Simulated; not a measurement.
All numbers below come from DFT PBE, scalar-relativistic, plane waves, PAW. Settings: cutoff 420 eV, Γ-centred meshes spaced at most about 0.3 Å⁻¹, and about 0.25 Å⁻¹ or finer for metals (2π included), Gaussian smearing. No spin polarisation.

Temperature and zero-point effects are left out.

Compare these two cells of BaYb2NbRh3, each relaxed at this level.

A. Space group P4/mmm (No. 123), tetragonal, a = 3.821 Å, c = 11.661 Å. Around Ba lie 2 Yb at 3.26 Å, 4 Ba at 3.82 Å and 8 Rh at 4.06 Å; around Yb lie 5 Rh at 2.57–2.71 Å, 1 Ba at 3.26 Å, 4 Nb at 3.73 Å and 4 Yb at 3.82 Å; around Nb lie 6 Rh at 2.70–2.79 Å and 8 Yb at 3.73 Å; Rh on a site of symmetry 4mm is surrounded by 4 Yb at 2.71 Å, 1 Nb at 2.79 Å, 8 Rh at 3.82–3.89 Å and 4 Ba at 4.06 Å; around Rh on a site of symmetry 4/mmm lie 2 Yb at 2.57 Å and 4 Nb at 2.70 Å.

B. Space group P4/mmm (No. 123), tetragonal, a = 5.593 Å, c = 5.423 Å. Around Ba lie 4 Rh at 2.80 Å, 8 Yb at 3.90 Å and 4 Nb at 3.95 Å; Yb has 4 Rh at 2.71–2.80 Å, 4 Ba at 3.90 Å, 4 Nb at 3.90 Å and 4 Yb at 3.95 Å; Nb has 6 Rh at 2.71–2.80 Å, 8 Yb at 3.90 Å and 4 Ba at 3.95 Å; Rh on a site of symmetry mmm is surrounded by 2 Yb at 2.71 Å, 2 Ba at 2.80 Å and 2 Nb at 2.80 Å; around Rh on a site of symmetry 4/mmm lie 2 Nb at 2.71 Å and 4 Yb at 2.80 Å.

Question: Which is lower in energy, and by how much?

Answer: B is lower, by 25 meV/atom. A has space group P4/mmm (No. 123), 24.3 Å³/atom and no gap on its mesh; B has space group P4/mmm (No. 123), 24.2 Å³/atom and no gap. Counting all near atoms (those within 1.25 times the shortest distance at each site; a plus sign parts nearer from farther groups; a slash parts the counts of unlike sites), A has Ba 2+12, Yb 5, Nb 6, Rh 5/6 and B has Ba 4, Yb 4, Nb 6, Rh 6. Both come from invented guesses. The lowest form computed isn't among them: it has space group P4mm (No. 99), 25.5 Å³/atom and lies 35 meV/atom below the best shown.

The k mesh leaves some 4 meV/atom of noise in the energy of each metallic cell. The 4f shell of Yb is treated without a Hubbard U. Cells relaxed within their symmetry can be saddle points. Some candidate types were left out of the draw beforehand, so a known form may be missing.
